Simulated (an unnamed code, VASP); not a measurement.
## MgSb: VASP beside the unnamed code

```
Mg Sb
1.0
     0.00000    3.00801    3.00801
     3.00801    0.00000    3.00801
     3.00801    3.00801    0.00000
Mg Sb
1 1
Direct
  0.00000 0.00000 0.00000
  0.50000 0.50000 0.50000
```

The cell was built by a generator and needn't be a form met in nature.

Alike in both runs: task single point; functional PBE; k mesh 5 × 5 × 5; occupations methfessel-paxton of order 1, width 0.0731 eV; no spin polarisation.

|  | VASP | unnamed code |
| --- | --- | --- |
| version | VASP 6.6.1 | unnamed code |
| potentials or method | VASP PAW PBE potentials, release 64 (Mg, Sb) | PAW plane waves |
| plane-wave cutoff (eV) | 520 | 420 |
| valence electrons in the cell | 7 | 25 |

|  | VASP | unnamed code | unnamed code less VASP |
| --- | --- | --- | --- |
| gap on the k mesh at the Fermi level (eV) | none | none | - |
| pressure (GPa) | -1.6 | -1.6 | +0.02 |

A gap of «none» marks a metal or a gap that the smearing closes. The functional is the same, so the differences come from potentials, cutoffs and numerics. The two sets of potentials don't hold the same shells in valence.

Caveats: the k mesh is coarse (spacing up to 0.36 Å⁻¹), so the values aren't converged. Spin-orbit coupling is left out, which matters for the levels of Sb.
